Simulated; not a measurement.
input.yaml

```yaml
crystal:
  lattice:
    - [3.1014746409, 0.0, 0.0]
    - [-1.5507373204, 2.6859558282, 0.0]
    - [0.0, 0.0, 5.0206792407]
  atoms:
    - { symbol: Zr, position: [0.3333333333, 0.6666666667, 0.25] }
    - { symbol: Zr, position: [0.6666666667, 0.3333333333, 0.75] }
hamiltonian:
  xc: lda
  pseudopotentials:
    kind: paw
    paw:
      Zr: "pseudopotentials/Zr.paw"
basis:
  ecutwfc: 420
  fft_grid_basis: typed
kpoints:
  mp_grid: { grid: [19, 19, 10], shift: [0, 0, 0] }
magnetization:
  spin_polarized: false
scf:
  occupations: { method: fermi_dirac, width: 0.1 }
output:
  stress: true
```

and its output:

```
Warning: the record states the generating functional pbe (its physics header spells it `PBE`), which answers neither for hamiltonian.xc's functional nor for the lda family's — results may be inconsistent (PPs are generated against a specific XC)
Engine: dft, x86_64-unknown-linux-gnu
Pseudopotentials: kind: paw
Pseudopotential: Zr, paw, valence charge 12, recommended cutoff 420 eV (normal) 
Functional definition: SPW92
  exchange = slater_x
  correlation = pw_c
Crystal: 2 atoms, lattice volume = 41.824 Å³
Basis set: ecut = 420 eV, 809 PW (Γ)
Bands: 16, of which v1, the nominal top of the filled ones, is band 12 counted from 1 (11 counted from 0)
Symmetry: 24 space group operations
Space group: P63/mmc (ITA 194), of the structure as read, at distance tolerance 3.5e-5 Å
k-points: 240 of 3610
Non-local potential: Zr, projectors of the file, l = 0: 3, l = 1: 2, l = 2: 2, l = 3: 2
PAW form: soft (Blöchl's): semilocal exchange-correlation on the pseudo side does not see the compensation charge
PAW frozen core: Zr, regenerated for the run's functional, and the local potential with it (the file was generated under x = pbe(κ = 0.804, μ = 0.2195149727645171), c = pbe(β = 0.06672455060314922))
PAW one-centre angular grid: Zr, 590 points (default); XC on 64 Gauss nodes
Initial density: superposition of atomic densities (neutral atoms: chi_scale 0, normalization atom), corrected by the library's trained network
Initial wavefunctions: pseudopotential atomic-orbital guess
Functional: x = slater, c = lda
SCF iter   1: F=—  HF=-8154.937686 eV  |F-HF|=—  |Δ(HF+E_count)|=         —  Δρ=5.75e-3  dr2=3.88e-3  ethr=1.77e-3  ⟨swp⟩=4.9  Hψ=16377  notcnv=0
SCF iter   2: F=—  HF=-8154.936779 eV  |F-HF|=—  |Δ(HF+E_count)|=   9.07e-4  Δρ=3.28e-3  dr2=1.38e-3  ethr=1.62e-5  ⟨swp⟩=2.0  Hψ=7275  notcnv=0
SCF iter   3: F=—  HF=-8154.936875 eV  |F-HF|=—  |Δ(HF+E_count)|=   9.62e-5  Δρ=4.93e-4  dr2=6.13e-5  ethr=5.77e-6  ⟨swp⟩=2.1  Hψ=6636  notcnv=0
SCF iter   4: F=—  HF=-8154.936850 eV  |F-HF|=—  |Δ(HF+E_count)|=   2.50e-5  Δρ=1.28e-4  dr2=2.66e-6  ethr=2.55e-7  ⟨swp⟩=2.1  Hψ=6263  notcnv=0
iter 5 did not close the SCF: its close was put off for the readings that it lacked (scf_convergence_deferred on its scf_iter line)
SCF iter   5: F=-8154.936850 eV  HF=-8154.936850 eV  |F-HF|=7.10e-8  |Δ(HF+E_count)|=   8.08e-8  Δρ=1.96e-5  dr2=9.47e-8  ethr=1.11e-8  ⟨swp⟩=2.0  Hψ=6164  notcnv=0
SCF iter   6: F=-8154.936850 eV  HF=-8154.936850 eV  |F-HF|=5.84e-9  |Δ(HF+E_count)|=   3.74e-8  Δρ=5.92e-6  dr2=7.50e-9  ethr=3.94e-10  ⟨swp⟩=2.1  Hψ=14337  notcnv=0
SCF 1 converged in 6 iterations: F = -8154.936850 eV  dr2 = 7.50e-9
SCF converged after 6 iterations
Free energy (F): -8154.936850 eV
Harris-Foulkes:  -8154.936850 eV  (|F-HF|=5.84e-9)
Internal energy: -8154.869547 eV  (E = F + TS)
E sigma→0 (E₀):  -8154.903199 eV
Entropy (-TS):   -0.067303 eV (-33.651 meV/atom)
Fermi energy:    15.515481 eV
--- Per-component energies (eV) ---
  E_band       = -152.589793
  E_kinetic    = 672.275597
  E_local      = -1162.323130  (includes V_loc(G=0)·N_el)
  E_nonlocal   = 170.700523
  E_hartree    = 359.265830
  E_xc         = -322.606586
  E_vxc        = -383.404689  (∫ρ·V_xc dr)
  E_paw        = -5699.234750  (= ΣΔE_a)
  E_vpaw       = -168.367143  (= ΣTr[D̂ρ^β])
  E_aug_tail   = 0.000047  (compensation charges beyond the density's cutoff)
  E_ewald      = -2173.687880
  E_core_change = 0.740802  (= ΣΔE_core)
  E_smearing   = -0.067303  (= −TS)
  E_closure    = 0.000000  (closes the sum)
  Σ components = -8154.936850   (vs F -8154.936850, Δ=0.00e0)
--- Stress (GPa, compression-positive) ---
        4.335195      -0.000000       0.000000
        0.000000       4.335195       0.000000
        0.000000       0.000000       5.050952
  P = ⅓ Tr σ = 4.5738 GPa (45.738 kbar)
```

Timing: the run behind this (2 atoms in its input) needed 8.6 s of wall time on one thread (processor not recorded). The program was a development build.
